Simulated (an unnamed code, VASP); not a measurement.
# HfSi in two plane-wave programs

Aim: how closely do two programs agree when they are given the same cell, functional and k mesh? The cell is generated by rule, not measured, and may not be a known phase. The cell is taken from a series of runs on this material, whose earlier steps may have relaxed, scaled, displaced or heated it; both programs get it as it stands.

Program: the unnamed code. Level of theory: plane waves, with VASP 6.6.1 beside it; PBE. Results are calculated unless marked as measured.

The structure was built from a prototype and need not be the compound's stable phase.

## Step 1: Starting point

Symmetry: P6_3/mmc, No. 194, hexagonal system. Conventional cell: a = 3.739 Å, b = 3.739 Å, c = 6.649 Å, α = 90.00°, β = 90.00°, γ = 120.00°. Hf has 6 Si at 2.72 Å nearest. Nearest to Si lie 6 Hf at 2.72 Å. Farther neighbours are not listed.

## Step 2: unnamed code: zone-centre phonons, PBE

The unnamed code runs on its default PAW (the set named soft_2) files.

Second derivatives magnify differences that forces hide, and they need a tight electronic threshold.

Input file input.yaml:

```yaml
crystal:
  lattice:
    - [3.7389488767, 2.958e-06, 0.0]
    - [-1.869477, 3.2380232317, 0.0]
    - [0.0, 0.0, 6.6494241511]
  atoms:
    - { symbol: Hf, position: [0.0, 0.0, 0.0] }
    - { symbol: Hf, position: [0.0, 0.0, 0.5] }
    - { symbol: Si, position: [0.3333333333, 0.6666666667, 0.25] }
    - { symbol: Si, position: [0.6666666667, 0.3333333333, 0.75] }
kpoints:
  mp_grid: { grid: [12, 12, 6] }
hamiltonian:
  xc: pbe
scf:
  occupations: { method: methfessel_paxton, width: 0.15 }
output:
  eigenvalues: true
phonons:
  method: dfpt
  qmesh: [2, 2, 1]
  temperatures: { t_max: 1000, t_step: 50 }
  qpath:
    path:
      - [[0.0, 0.0, 0.0], [0.5, 0.0, 0.0], [0.33333333, 0.33333333, 0.0], [0.0, 0.0, 0.0], [0.0, 0.0, 0.5], [0.5, 0.0, 0.5], [0.33333333, 0.33333333, 0.5], [0.0, 0.0, 0.5]]
      - [[0.5, 0.0, 0.5], [0.5, 0.0, 0.0]]
      - [[0.33333333, 0.33333333, 0.5], [0.33333333, 0.33333333, 0.0]]
    npoints: 10
```

Run with:

```
$ dft run input.yaml --threads 4 --pin off --max-ram 7168MiB --backend cpu --events-out ev --progress --plain --runs-dir out
```

Numbers of over 12 decimals in the logs are rounded to 6 here.

The log of the run:

```text
Engine: dft, aarch64-unknown-linux-gnu
Pseudopotentials: kind: paw
Pseudopotential: Hf, paw, valence charge 26, recommended cutoff 420 eV (normal), Hf.paw
Pseudopotential: Si, paw, valence charge 4, recommended cutoff 420 eV (normal), Si.paw
Functional definition: PBE
  parameter kappa = 0.804
  parameter beta = 0.066725
  exchange = pbe_x(kappa = kappa, mu = beta*pi^2/3)
  correlation = pbe_c(beta = beta)
Crystal: 4 atoms, lattice volume = 80.503 Å³
Basis set: ecut = 420 eV, 1583 PW (Γ), exchange–correlation on 50×50×96 points (8 copies of the dense FFT grid, shifted against one another)
Bands: 36, of which v1, the nominal top of the filled ones, is band 30 counted from 1 (29 counted from 0)
Symmetry: 24 space group operations
k-points: 76 of 864
Non-local potential: Hf, projectors of the file, l = 0: 3, l = 1: 2, l = 2: 2, l = 3: 3
Non-local potential: Si, projectors of the file, l = 0: 2, l = 1: 2, l = 2: 2
PAW form: soft (Blöchl's): semilocal exchange-correlation on the pseudo side does not see the compensation charge
PAW one-centre angular grid: Hf, 590 points (default); XC on 64 Gauss nodes
PAW one-centre angular grid: Si, 110 points (default); XC on 64 Gauss nodes
Initial density: superposition of atomic densities (neutral atoms: chi_scale 0, normalization atom), corrected by the library's trained network
Initial wavefunctions: pseudopotential atomic-orbital guess
Functional: x = pbe(κ = 0.804, μ = 0.219515), c = pbe(β = 0.066725)
SCF iter   1: F=—  HF=-32716.104759 eV  |F-HF|=—  |Δ(HF+E_count)|=         —  Δρ=3.26e-3  dr2=1.08e-2  ethr=1.77e-3  ⟨swp⟩=5.2  Hψ=9716  notcnv=0
preconditioner: auto → Kerker (q_TF=auto, 2.598 Å⁻¹)  [metal: Δε(μ)=0.034 eV  Ē_g=15.846 eV  σ=0.150 eV  W_gap=0.19  n_scr=22 (ndim 8)  ℏωp=31.0 eV  f_vac=0.000  D(μ)=1.02/eV (n_scr^D=2)]
SCF iter   2: F=—  HF=-32716.104079 eV  |F-HF|=—  |Δ(HF+E_count)|=   6.81e-4  S|Δr|=    0.00e0  Δρ=2.13e-3  dr2=4.96e-3  ethr=1.80e-5  ⟨swp⟩=2.0  Hψ=3634  notcnv=0
SCF iter   3: F=—  HF=-32716.103037 eV  |F-HF|=—  |Δ(HF+E_count)|=   1.04e-3  S|Δr|=    0.00e0  Δρ=3.16e-4  dr2=1.04e-4  ethr=8.27e-6  ⟨swp⟩=2.0  Hψ=3267  notcnv=0
SCF iter   4: F=—  HF=-32716.103042 eV  |F-HF|=—  |Δ(HF+E_count)|=   5.47e-6  S|Δr|=    0.00e0  Δρ=1.62e-4  dr2=2.22e-5  ethr=1.73e-7  ⟨swp⟩=2.0  Hψ=4546  notcnv=0
SCF iter   5: F=—  HF=-32716.103033 eV  |F-HF|=—  |Δ(HF+E_count)|=   9.42e-6  S|Δr|=    0.00e0  Δρ=7.52e-5  dr2=3.87e-6  ethr=3.70e-8  ⟨swp⟩=2.0  Hψ=4952  notcnv=0
SCF iter   6: F=—  HF=-32716.103030 eV  |F-HF|=—  |Δ(HF+E_count)|=   2.55e-6  S|Δr|=    0.00e0  Δρ=2.36e-5  dr2=3.55e-7  ethr=6.45e-9  ⟨swp⟩=2.0  Hψ=4323  notcnv=0
SCF iter   7: F=—  HF=-32716.103030 eV  |F-HF|=—  |Δ(HF+E_count)|=   1.64e-7  S|Δr|=    0.00e0  Δρ=5.59e-6  dr2=1.91e-8  ethr=5.92e-10  ⟨swp⟩=2.0  Hψ=4947  notcnv=0
SCF iter   8: F=—  HF=-32716.103030 eV  |F-HF|=—  |Δ(HF+E_count)|=   7.61e-9  S|Δr|=    0.00e0  Δρ=1.17e-6  dr2=7.29e-10  ethr=3.19e-11  ⟨swp⟩=2.0  Hψ=4360  notcnv=0
SCF iter   9: F=—  HF=-32716.103030 eV  |F-HF|=—  |Δ(HF+E_count)|=  1.46e-11  S|Δr|=    0.00e0  Δρ=2.42e-7  dr2=3.75e-11  ethr=1.21e-12  ⟨swp⟩=2.0  Hψ=4934  notcnv=0
SCF iter  10: F=-32716.103030 eV  HF=-32716.103030 eV  |F-HF|=1.09e-11  |Δ(HF+E_count)|=  2.55e-11  S|Δr|=    0.00e0  Δρ=4.10e-8  dr2=1.09e-12  ethr=1.00e-12  ⟨swp⟩=7.9  Hψ=13267  notcnv=0
SCF 1 converged in 10 iterations: F = -32716.103030 eV  dr2 = 1.09e-12
  greatest PAW one-centre occupation: 0.998 electrons in one spin orbital (limit 2), on the Hf atom at site 1 (counted from 0), in its partial waves of l = 0
phonons: the bands overlap, so this run is a metal and interpolates without the dipole-dipole term. If the crystal is really an insulator or semiconductor, its LO-TO splitting is missing
NSCF: frozen V_eff on 76 k-points
NSCF: frozen V_eff on 436 k-points
DFPT response loops at q = (0, 0, 0) (fractional): preconditioner auto → Kerker (q_TF=auto, 2.598 Å⁻¹) (partly filled bands, converged f_vac=0.000); β = 1.00, the filter's whole step (`scf.mixing.beta` (0.50) is not read by the response loops under this deck's `scf.mixing.preconditioner`; to damp them name `kerker` or `kerker_dos`, under which they read `scf.mixing.beta`, and type it under 1.00, their step now; both keys bind the ground state too); Broyden in place of MSR1
NSCF: frozen V_eff on 872 k-points
DFPT response loops at q = (0, -0.5, 0) (fractional): mixed as the last ones told, above
SCF converged after 10 iterations
Stability not checked: this state was not tested for a lower state beside it, because cold or Methfessel-Paxton smearing, or corrected tetrahedra, fill the levels in a way that the test cannot read (fill_not_monotonic; see scf.lower_state_search)
Free energy (F): -32716.103030 eV
Harris-Foulkes:  -32716.103030 eV  (|F-HF|=1.09e-11)
Internal energy: -32716.105809 eV  (E = F + TS)
E sigma→0 (E₀):  -32716.103725 eV
Entropy (-TS):   0.002778 eV (0.695 meV/atom)
Fermi energy:    14.107818 eV
Step filling:    the computed levels leave a gap of 0.0045 eV = 0.0 smearing widths at the electron count; against every level under it full and every level over it empty, smearing changes F+E_penalty+E_count by +0.181 meV and its σ→0 estimate by -0.514 meV
--- Per-component energies (eV) ---
  E_band       = -160.036073
  E_kinetic    = 924.526873
  E_local      = -12523.567075  (includes V_loc(G=0)·N_el)
  E_nonlocal   = -2436.245517
  E_hartree    = 5828.199806
  E_xc         = -709.907896
  E_vxc        = -625.202560  (∫ρ·V_xc dr)
  E_paw        = -14879.307767  (= ΣΔE_a)
  E_vpaw       = 2844.052643  (= ΣTr[D̂ρ^β])
  E_aug_tail   = 0.000010  (compensation charges beyond the density's cutoff)
  E_ewald      = -8919.804244
  E_smearing   = 0.002778  (= −TS)
  E_closure    = -0.000000  (closes the sum)
  Σ components = -32716.103030   (vs F -32716.103030, Δ=0.00e0)
--- Band table (eV; the first three rows and the last of 76) ---
  k-point 0: bands = [... 26 lower, 12.5923, 12.8967, 14.8161, 14.8161, 14.8987, 14.8987, 15.8459, 16.8141, ... 2 higher]
  k-point 1: bands = [... 26 lower, 12.6840, 12.7789, 14.5108, 14.5108, 14.9965, 14.9965, 15.7398, 16.7666, ... 2 higher]
  k-point 2: bands = [... 26 lower, 12.9533, 12.9533, 13.9333, 13.9333, 15.2846, 15.2846, 15.7917, 16.3023, ... 2 higher]
  k-point 75: bands = [... 26 lower, 11.1981, 11.1981, 12.2556, 12.2556, 14.9629, 14.9629, 16.6432, 16.6432, ... 2 higher]
--- Phonons (Γ-DFPT): 4 representative perturbations + reference (Σ response iterations 13) ---
  ASR residual: 6.587e-6 → 0.000e0 eV/Å²; symmetrization residual: 1.395e-6 eV/Å²
  ASR residual per site (eV/Å²): 2.22e-6 2.22e-6 6.59e-6 6.59e-6
  Γ frequencies (cm⁻¹): 0.00 0.00 0.00 106.76 106.76 150.60 257.75 257.75 263.32 263.32 340.37 352.18
--- Phonons (arbitrary-q DFPT): 2 irreducible q on the 2×2×1 mesh ---
  q = [0.0000, 0.0000, 0.0000] (star 1, of the zone-centre solve; hermiticity 1.24e-7, symmetrization 5.53e-8): -0.00 -0.00 0.00 106.76 106.76 150.60 257.75 257.75 263.32 263.32 340.37 352.18
  q = [0.0000, -0.5000, 0.0000] (star 3, 6 solved perturbations in 1878 linear systems a pass and spin channel, the states on 436 of 864 k-point pairs; hermiticity 4.39e-7, symmetrization 6.78e-8): 73.20 93.74 94.54 104.65 120.28 139.83 279.04 280.62 299.66 305.46 316.96 350.47
  sum rule: each row above includes the acoustic sum rule's correction from the zone centre's row sums; it moved no ω² by more than (0.25 cm⁻¹)²
  mesh force constants: q→R imaginary residual 1.74e-17; ASR residual 6.587e-6 → 0.000e0 eV/Å²; symmetrization residual 7.994e-15 eV/Å²
  interpolated dispersion: 93 rows × 12 modes
  density of states and harmonic sums: on the 20×20×10 q-mesh, interpolated from the force constants of a 2×2×1 supercell (no non-analytic term)
  largest difference from the sums on the solved wave vectors: F 1.60e-1 eV, S 2.25e-4 and C_V 6.46e-5 eV/K
  zero-point energy: 0.149244 eV/cell   skipped modes (ω ≤ 0): 3   left out of the sums: 6.25e-5 of the cell's modes: C_V's classical limit lies that fraction below 3 k_B per atom; for a crystal, a wire or a layer, F and S can be off by more, and a phonons.interpolated_qmesh denser along its periods is the remedy for the sampling
```

The job ended after 5.1 min (4 threads of Arm Neoverse V1, shared host).

Reading the cycles: dr2 is the Hartree energy of the density residual (eV), the measure of convergence; HF is the Harris–Foulkes estimate of the energy, which meets the free energy F at convergence.

[end of part 1 of 2]

[Lines on the potential files, build, host, timing and source positions are cut from VASP's logs without a mark.]

[Logs are printed without paths, hosts, clocks, repeated set-up lines and the standing remarks that a program may print on its own settings, such as how far it seeks lower states.]

[Hosts, paths, dates, database ids (printed as entryN), source tags and the programs' standing remarks are cut or masked in the printed files.]

[VASP runs that did not converge can be left out without a line of their own.]
